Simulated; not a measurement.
Computed with DFT PBE, scalar-relativistic, plane waves, PAW. All cells share a 420 eV cutoff and Γ-centred k meshes spaced at most about 0.3 Å⁻¹ (about 0.25 or finer for metals, 2π included). No spin polarisation in the final relaxations.

Temperature and zero-point effects are left out. All come from trial cells, and lower structures may exist.

Question: Which of these relaxed structures of As is the lowest in energy?
A. Space group P6/mmm (No. 191), hexagonal, a = 7.787 Å, c = 3.964 Å. As on a site of symmetry mm2 is surrounded by 2 As at 2.52 Å and 2 As at 2.80 Å; As on a site of symmetry -6m2 is surrounded by 6 As at 2.80 Å.
B. Space group Fmmm (No. 69), orthorhombic, a = 5.366 Å, b = 5.497 Å, c = 9.304 Å. As on a site of symmetry mmm is surrounded by 4 As at 2.69 Å; As on a site of symmetry 2/m is surrounded by 6 As at 2.68–2.75 Å.

Answer: A. It has space group P6/mmm (No. 191); the next, B, with space group Fmmm (No. 69), lies 194 meV/atom higher. Counting all near atoms (those within 1.25 times the shortest such distance or 1.15 times the sum of covalent radii; a plus sign parts nearer from farther groups; a slash parts the counts of unlike sites), the lowest has As 2+2/6 and the next has As 4/6.

Cells relaxed within their symmetry can be saddle points. The part of the Crystallography Open Database at hand lists As in space groups No. 64, 166; no cell shown has one of them. Some candidate types were left out of the draw beforehand, so a known form may be missing.

Cost: of two of the runs behind this (PBE cell relaxation; inputs of 3 to 8 atoms), the shorter needed 1.7 min of wall time and the longer 2.3 min, on one thread of Intel Xeon 6975P-C (Granite Rapids) or Intel Xeon at 2.5 GHz (Skylake/Cascade Lake). Launch command: `dft run input.yaml --threads 1 --pin off --max-ram 2560MiB --backend cpu --events-out ev --progress --plain --runs-dir out`. The hosts were shared, and the program was a development build.
